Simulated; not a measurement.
input.yaml

```yaml
crystal:
  lattice:
    - [-2.6892933676, 2.6923252142, 1.4850286703]
    - [2.6923252142, -2.6892933676, 1.4850286703]
    - [2.7048101859, 2.7048101859, -1.4794758376]
  atoms:
    - { symbol: Ge, position: [0.9999201564, 7.98436e-05, 0.0] }
    - { symbol: Ge, position: [0.7500798436, 0.2499201564, 0.5] }
hamiltonian:
  xc: pbe
  pseudopotentials:
    kind: paw
    paw:
      Ge: "pseudopotentials/Ge.paw"
basis:
  ecutwfc: 420
  fft_grid_basis: typed
kpoints:
  mp_grid: { grid: [14, 14, 10], shift: [0, 0, 0] }
magnetization:
  spin_polarized: false
scf:
  occupations: { method: fermi_dirac, width: 0.1 }
  lower_state_search: "off"
output:
  stress: true
```

Terminal output

```
Engine: dft, x86_64-unknown-linux-gnu
Pseudopotentials: kind: paw
Pseudopotential: Ge, paw, valence charge 14, recommended cutoff 420 eV (normal) 
Functional definition: PBE
  parameter kappa = 0.804
  parameter beta = 0.06672455060314922
  exchange = pbe_x(kappa = kappa, mu = beta*pi^2/3)
  correlation = pbe_c(beta = beta)
Crystal: 2 atoms, lattice volume = 43.257 Å³
Basis set: ecut = 420 eV, 833 PW (Γ)
Bands: 18, of which v1, the nominal top of the filled ones, is band 14 counted from 1 (13 counted from 0)
Symmetry: 4 space group operations
Space group: C2/c (ITA 15), of the structure as read, at distance tolerance 3.5e-5 Å
k-points: 534 of 1960
Non-local potential: Ge, projectors of the file, l = 0: 2, l = 1: 2, l = 2: 3, l = 3: 1
PAW form: soft (Blöchl's): semilocal exchange-correlation on the pseudo side does not see the compensation charge
PAW one-centre angular grid: Ge, 590 points (default); XC on 64 Gauss nodes
Initial density: superposition of atomic densities (neutral atoms: chi_scale 0, normalization atom), corrected by the library's trained network
Initial wavefunctions: pseudopotential atomic-orbital guess
Functional: x = pbe(κ = 0.804, μ = 0.2195149727645171), c = pbe(β = 0.06672455060314922)
SCF iter   1: F=—  HF=-8589.423869 eV  |F-HF|=—  |Δ(HF+E_count)|=         —  Δρ=1.25e-3  dr2=4.15e-4  ethr=1.77e-3  ⟨swp⟩=5.1  Hψ=39299  notcnv=0
SCF iter   2: F=—  HF=-8589.423604 eV  |F-HF|=—  |Δ(HF+E_count)|=   2.65e-4  Δρ=7.64e-4  dr2=1.62e-4  ethr=1.48e-6  ⟨swp⟩=2.0  Hψ=21315  notcnv=0
SCF iter   3: F=—  HF=-8589.423639 eV  |F-HF|=—  |Δ(HF+E_count)|=   3.59e-5  Δρ=4.24e-4  dr2=5.45e-5  ethr=5.79e-7  ⟨swp⟩=2.0  Hψ=14962  notcnv=0
SCF iter   4: F=—  HF=-8589.423672 eV  |F-HF|=—  |Δ(HF+E_count)|=   3.27e-5  Δρ=1.24e-4  dr2=3.03e-6  ethr=1.94e-7  ⟨swp⟩=2.0  Hψ=11938  notcnv=0
SCF iter   5: F=—  HF=-8589.423667 eV  |F-HF|=—  |Δ(HF+E_count)|=   5.03e-6  Δρ=2.98e-5  dr2=2.14e-7  ethr=1.08e-8  ⟨swp⟩=2.0  Hψ=17106  notcnv=0
SCF iter   6: F=-8589.423667 eV  HF=-8589.423667 eV  |F-HF|=9.84e-10  |Δ(HF+E_count)|=   6.89e-9  Δρ=4.15e-6  dr2=5.24e-9  ethr=3.57e-10  ⟨swp⟩=4.0  Hψ=34041  notcnv=0
SCF 1 converged in 6 iterations: F = -8589.423667 eV  dr2 = 5.24e-9
SCF converged after 6 iterations
Free energy (F): -8589.423667 eV
Harris-Foulkes:  -8589.423667 eV  (|F-HF|=9.84e-10)
Internal energy: -8589.389492 eV  (E = F + TS)
E sigma→0 (E₀):  -8589.406580 eV
Entropy (-TS):   -0.034175 eV (-17.088 meV/atom)
Fermi energy:    8.934878 eV
--- Per-component energies (eV) ---
  E_band       = -279.541738
  E_kinetic    = 217.952812
  E_local      = -4532.788032  (includes V_loc(G=0)·N_el)
  E_nonlocal   = 831.057233
  E_hartree    = 1973.199605
  E_xc         = -149.533328
  E_vxc        = -126.884056  (∫ρ·V_xc dr)
  E_paw        = -4033.993090  (= ΣΔE_a)
  E_vpaw       = -615.284331  (= ΣTr[D̂ρ^β])
  E_aug_tail   = 0.000591  (compensation charges beyond the density's cutoff)
  E_ewald      = -2895.285284
  E_smearing   = -0.034175  (= −TS)
  E_closure    = -0.000000  (closes the sum)
  Σ components = -8589.423667   (vs F -8589.423667, Δ=0.00e0)
--- Stress (GPa, compression-positive) ---
       -6.070960      -0.301637      -0.037285
       -0.301637      -6.070960      -0.037285
       -0.037285      -0.037285      -5.542762
  P = ⅓ Tr σ = -5.8949 GPa (-58.949 kbar)
```

Launched by

```sh
dft run input.yaml --threads 1 --pin off --max-ram 3584MiB --backend cpu --events-out ev --progress --plain --runs-dir out
```

On 1 thread of Intel(R) Xeon(R) Platinum 8259CL CPU @ 2.50GHz (Skylake/Cascade Lake) (shared host) this took about 33 s of wall time and 30 s of CPU time.
